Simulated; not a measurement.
Cu Kα1 powder pattern (kinematic, no thermal factors).
2θ (°) (relative intensity): 23.19 (100), 29.78 (53), 38.08 (61), 40.74 (68), 47.40 (17), 51.27 (69), 56.98 (20), 61.84 (7), 64.24 (14), 66.98 (12), 72.39 (20), 74.16 (12), 76.73 (21), 81.44 (7), 81.90 (18), 88.24 (8)

The pattern is computed from a structure relaxed with DFT PBE+D3(BJ), scalar-relativistic, plane waves, PAW. No spin polarisation. Its elements are S, Ta.

Task: Give the structure.

Result: TaS2.
Space group P6/mmm (No. 191). a = 4.426 Å, b = 4.426 Å, c = 2.998 Å, α = 90.00°, β = 90.00°, γ = 120.00°
```
atom  site  symmetry       x       y       z
  Ta    1a     6/mmm  0.0000  0.0000  0.0000
   S    2c      -6m2  0.6667  0.3333  0.0000
```

A pattern alone doesn't exclude other cells with like lines; this is the one computed.

The cell was found from a structure generator's guess, not taken from experiment.

Wall time of the runs with 3 atoms in the input, where recorded: PBE+D3(BJ) single point, 33 s; PBE+D3(BJ) cell relaxation, 80 s. They ran on one thread of Arm Neoverse V2. This isn't a like-for-like benchmark. The hosts were shared with other jobs. The program was a development build.
